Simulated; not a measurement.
The structure comes from a relaxation in the same program, started in the rocksalt type, and has space group Fm-3m. Whether it is a known phase or the ground state wasn't checked.

A run of the program printed the following.

```
Cr: projections on atomic orbitals take those of the free atom 1s2 2s2 2p6 3s2 3p6 3d5 4s1, of charge +0.00 (hamiltonian.pseudopotentials.projection_atoms)
N: projections on atomic orbitals take those of the free atom 1s2 2s2 2p3, of charge +0.00 (hamiltonian.pseudopotentials.projection_atoms)
LAPW: plane waves up to 9.730 Å⁻¹, error target 1.0e-3 eV per atom; small_component_spin mean_spin; N in spheres of 0.930 Å, 7 of its electrons in bands, Dirac shells []; Cr in spheres of 1.143 Å, 14 of its electrons in bands, Dirac shells []
Engine: dft
Pseudopotentials: kind: all_electron
Pseudopotential: Cr, LAPW, valence charge 14, Koelling and Harmon's equation, gaussian nucleus
Pseudopotential: N, LAPW, valence charge 7, Koelling and Harmon's equation, gaussian nucleus
Functional definition: PBE
  parameter kappa = 0.804
  parameter beta = 0.06672455060314922
  exchange = pbe_x(kappa = kappa, mu = beta*pi^2/3)
  correlation = pbe_c(beta = beta)
Crystal: 2 atoms, lattice volume = 17.820 Å³
Basis set: ecut = 360.7361285760439 eV, 283 PW (Γ), exchange–correlation at level 2
Bands: 16, of which v1, the nominal top of the filled ones, is band 11 counted from 1 (10 counted from 0)
Symmetry: 48 space group operations
Space group: Fm-3m (ITA 225), of the structure as read, at distance tolerance 2.6e-5 Å
Magnetic group: BNS 225.116 (UNI 1618), of the structure as read, at distance tolerance 2.6e-5 Å
k-points: 84 of 2197
Non-local potential: Cr, projectors of the file, none
Non-local potential: N, projectors of the file, none
Initial density: superposition of atomic densities (chi_scale 0.1, normalization cell, long waves kept (reshape's long-wave potential 0.00 eV rms))
Starting moments: Σ|m| = 3 μB on 1 of 2 sites
Initial wavefunctions: plane waves of lowest kinetic energy (no species holds an atomic orbital)
Functional: x = pbe(κ = 0.804, μ = 0.2195149727645171), c = pbe(β = 0.06672455060314922)
iter 1 solved again at ethr=2.66e-2 eV; its pass at ethr=1.00e-1 eV (dr2=5.59e0 eV) is discarded
SCF iter   1: F=—  HF=-30086.958983 eV  |F-HF|=—  |Δ(HF+E_count)|=         —  Δρ=9.76e-2 (↑9.76e-2 ↓7.91e-2)  dr2=5.58e0  dr2_m=1.40e-1  M=2.126 μB ∫|m|=2.149 μB  β_m=0.30  ethr=2.66e-2  ⟨swp⟩=2.0  Hψ=17884  notcnv=0
Mixer restart at iter 1: flushing history
preconditioner: auto → none  [metal: Δε(μ)=0.010 eV  Ē_g=12.288 eV  σ=0.080 eV  W_gap=0.03  n_scr=8 (ndim 8)  ℏωp=29.2 eV  f_vac=0.000  D(μ)=2.61/eV (n_scr^D=50)  sad-step TF]
SCF iter   2: F=—  HF=-30086.431760 eV  |F-HF|=—  |Δ(HF+E_count)|=   5.27e-1  Δρ=3.56e-2 (↑2.81e-2 ↓3.56e-2)  dr2=7.54e-1  dr2_m=2.44e-2  M=2.356 μB ∫|m|=2.429 μB  β_m=0.32  ethr=2.66e-2  ⟨swp⟩=2.0  Hψ=8236  notcnv=0
SCF iter   3: F=—  HF=-30086.559834 eV  |F-HF|=—  |Δ(HF+E_count)|=         —  Δρ=1.73e-2 (↑1.00e-2 ↓1.73e-2)  dr2=1.11e-1  dr2_m=1.05e-2  M=2.381 μB ∫|m|=2.465 μB  β_m=0.58  ethr=3.59e-3  ⟨swp⟩=2.0  Hψ=8400  notcnv=0
the basis was enlarged: its passes take 716.4 KiB over the memory plan, 2 of 2 planned eigensolver slots
SCF iter   4: F=—  HF=-30086.638871 eV  |F-HF|=—  |Δ(HF+E_count)|=   7.90e-2  Δρ=6.75e-3 (↑3.71e-3 ↓6.75e-3)  dr2=1.42e-2  dr2_m=2.07e-3  M=2.439 μB ∫|m|=2.507 μB  β_m=0.53  ethr=5.28e-4  ⟨swp⟩=2.0  Hψ=8173  notcnv=0
iter 5 solved again at ethr=5.32e-7 eV; its pass at ethr=6.77e-5 eV (dr2=1.12e-4 eV) is discarded
SCF iter   5: F=—  HF=-30086.644865 eV  |F-HF|=—  |Δ(HF+E_count)|=   5.99e-3  Δρ=2.82e-3 (↑2.82e-3 ↓2.37e-3)  dr2=1.12e-4  dr2_m=1.07e-3  M=2.452 μB ∫|m|=2.514 μB  β_m=0.76  ethr=5.32e-7  ⟨swp⟩=2.0  Hψ=12810  notcnv=0
SCF iter   6: F=—  HF=-30086.645830 eV  |F-HF|=—  |Δ(HF+E_count)|=   9.66e-4  Δρ=5.00e-4 (↑5.00e-4 ↓2.66e-4)  dr2=6.91e-5  dr2_m=8.97e-6  M=2.478 μB ∫|m|=2.523 μB  β_m=0.86  ethr=5.32e-7  ⟨swp⟩=3.0  Hψ=8812  notcnv=0
SCF iter   7: F=—  HF=-30086.645835 eV  |F-HF|=—  |Δ(HF+E_count)|=   5.17e-6  Δρ=6.55e-5 (↑6.55e-5 ↓6.53e-5)  dr2=1.12e-7  dr2_m=6.61e-7  M=2.482 μB ∫|m|=2.525 μB  β_m=0.93  ethr=3.29e-7  ⟨swp⟩=2.1  Hψ=7607  notcnv=0
SCF iter   8: F=—  HF=-30086.645837 eV  |F-HF|=—  |Δ(HF+E_count)|=   1.50e-6  Δρ=1.90e-5 (↑7.55e-6 ↓1.90e-5)  dr2=1.15e-7  dr2_m=7.16e-9  M=2.482 μB ∫|m|=2.525 μB  β_m=0.97  ethr=5.31e-10  ⟨swp⟩=3.0  Hψ=8593  notcnv=0
SCF iter   9: F=—  HF=-30086.645837 eV  |F-HF|=—  |Δ(HF+E_count)|=   4.56e-8  Δρ=6.37e-6 (↑6.37e-6 ↓2.23e-6)  dr2=1.08e-8  dr2_m=1.43e-9  M=2.482 μB ∫|m|=2.525 μB  β_m=0.98  ethr=5.31e-10  ⟨swp⟩=2.3  Hψ=7668  notcnv=0
SCF iter  10: F=-30086.645837 eV  HF=-30086.645837 eV  |F-HF|=1.67e-10  |Δ(HF+E_count)|=   5.76e-9  Δρ=4.97e-7 (↑4.97e-7 ↓3.81e-7)  dr2=1.22e-11  dr2_m=2.80e-11  M=2.482 μB ∫|m|=2.525 μB  ethr=5.13e-11  ⟨swp⟩=2.0  Hψ=7566  notcnv=0
SCF 1 converged in 10 iterations: F = -30086.645837 eV  dr2 = 1.22e-11
NSCF: frozen V_eff on 57 k-points
SCF converged after 10 iterations
Magnetization: 2.4825 μB (11.7412 up, 9.2588 down)
Absolute magnetization: 2.5248 μB (∫|ρ↑−ρ↓|)
Spin contamination: 0.0259 ħ² per cell (⟨S²⟩ above its minimum at these occupations)
Per-site moments (μB) at R_I (Å): [(2.349868554957423, 1.1434537826224802), (-0.014465094847792237, 0.9296594525857247)]
Free energy (F): -30086.645837 eV
Harris-Foulkes:  -30086.645837 eV  (|F-HF|=1.67e-10)
Internal energy: -30086.598480 eV  (E = F + TS)
E sigma→0 (E₀):  -30086.622159 eV
Entropy (-TS):   -0.047356 eV (-23.678 meV/atom)
Fermi energy:    17.615432 eV
--- Per-component energies (eV) ---
  E_band       = -854.217661
  E_kinetic    = 30415.832021
  E_xc         = -1517.072859
  E_electrostatic = -58985.357642  (all electrons and nuclei)
  E_smearing   = -0.047356  (= −TS)
  E_closure    = 0.000000  (closes the sum)
  E_atoms      = -30067.985745  (free atoms, spherical and without spin; not in F)
  Σ components = -30086.645837   (vs F -30086.645837, Δ=0.00e0)
  Basis errors (estimates in eV, not in F): energy 3.8e-4 per atom: plane waves 3.2e-4 (1.8e-4 summed), levels above the bands 1.8e-66, relativity 3.1e-8, radial functions 5.2e-5, core shells 9.2e-7; eigenvalues (radial functions only) 1.2e-5; not estimated: angular momenta, meshes, grids; target (lapw.basis_error) 1.0e-3; muffin-tin radii N 0.930 Å, Cr 1.143 Å
--- Forces (eV/Å), atoms counted from 1 ---
  atom   1  Cr    -0.00000000     0.00000000    -0.00000000
  atom   2  N      0.00000000    -0.00000000     0.00000000
  max |Σ_I F_I| component: 2.50e-30 eV/Å
--- Stress (GPa, compression-positive) ---
        0.243300       0.000000      -0.000000
        0.000000       0.243300      -0.000000
       -0.000000      -0.000000       0.243300
  P = ⅓ Tr σ = 0.2433 GPa (2.433 kbar)
--- Band table (eV; the first three rows and the last of 168) ---
  k-point 0 ↑: bands = ["-359.6829", "-55.5953", "-26.8251", "-26.8251", "-26.8251", "0.0824", "15.1698", "15.1698", "15.1698", "15.9812", "15.9812", "15.9812", "16.4553", "16.4553", "23.2898", "32.4146"]
  k-point 1 ↑: bands = ["-359.6829", "-55.5933", "-26.8402", "-26.8267", "-26.8267", "0.1955", "14.5820", "14.8799", "14.8799", "15.5112", "15.5112", "16.2083", "17.3604", "17.3604", "23.6235", "32.1062"]
  k-point 2 ↑: bands = ["-359.6829", "-55.5877", "-26.8821", "-26.8312", "-26.8312", "0.5232", "13.4252", "14.0190", "14.0190", "15.6425", "15.6425", "16.4844", "18.5024", "18.5024", "24.3936", "31.3027"]
  k-point 83 ↓: bands = ["-359.6948", "-52.9829", "-24.4933", "-24.4695", "-24.4029", "2.5936", "11.7724", "12.1981", "12.5761", "18.7916", "19.2355", "20.1960", "20.3016", "20.9569", "30.0725", "30.3621"]
--- Löwdin populations: 2 sites ---
  site symbol       q [e]    m [muB]
     0     Cr     23.1392     2.4867
     1      N      7.7996    -0.0146
  spilling = 0.001972 (of n_electrons = 31.000000)
```

The cell and starting positions:

```
CELL_PARAMETERS angstrom
0.00000 2.07311 2.07311
2.07311 0.00000 2.07311
2.07311 2.07311 0.00000
ATOMIC_POSITIONS crystal
Cr 0.00000 0.00000 0.00000
N 0.50000 0.50000 0.50000
```

Parts of the input that the log doesn't repeat:

```yaml
  band_path:
    path:
      - [0.0, 0.0, 0.0]
      - [0.5, 0.0, 0.5]
      - [0.625, 0.25, 0.625]
      - [0.375, 0.375, 0.75]
      - [0.0, 0.0, 0.0]
      - [0.5, 0.5, 0.5]
      - [0.5, 0.25, 0.75]
      - [0.5, 0.0, 0.5]
    npoints: 8
output:
  forces: true
  stress: true
  eigenvalues: true
  populations: true
  dos: { projected: true, de: 0.2, e_range: [-14, 8] }
```

Write the input that produced this log.


```yaml
crystal:
  lattice:
    - [0.0, 2.0731132661, 2.0731132661]
    - [2.0731132661, 0.0, 2.0731132661]
    - [2.0731132661, 2.0731132661, 0.0]
  atoms:
    - { symbol: Cr, position: [0.0, 0.0, 0.0], spin: 3.0 }
    - { symbol: "N", position: [0.5, 0.5, 0.5] }
magnetization:
  spin_polarized: true
kpoints:
  mp_grid: { grid: [13, 13, 13] }
  band_path:
    path:
      - [0.0, 0.0, 0.0]
      - [0.5, 0.0, 0.5]
      - [0.625, 0.25, 0.625]
      - [0.375, 0.375, 0.75]
      - [0.0, 0.0, 0.0]
      - [0.5, 0.5, 0.5]
      - [0.5, 0.25, 0.75]
      - [0.5, 0.0, 0.5]
    npoints: 8
scf:
  occupations: { method: fermi_dirac, width: 0.08 }
hamiltonian:
  xc: pbe
  pseudopotentials: { kind: all_electron, lapw: { basis_error: 0.001 } }
output:
  forces: true
  stress: true
  eigenvalues: true
  populations: true
  dos: { projected: true, de: 0.2, e_range: [-14, 8] }
```
This is the input that was run; digits and keys that the log doesn't show could differ in an equivalent one.

The run behind this (2 atoms in its input) needed 39 s of wall time on one thread (processor not recorded). The program was a development build.
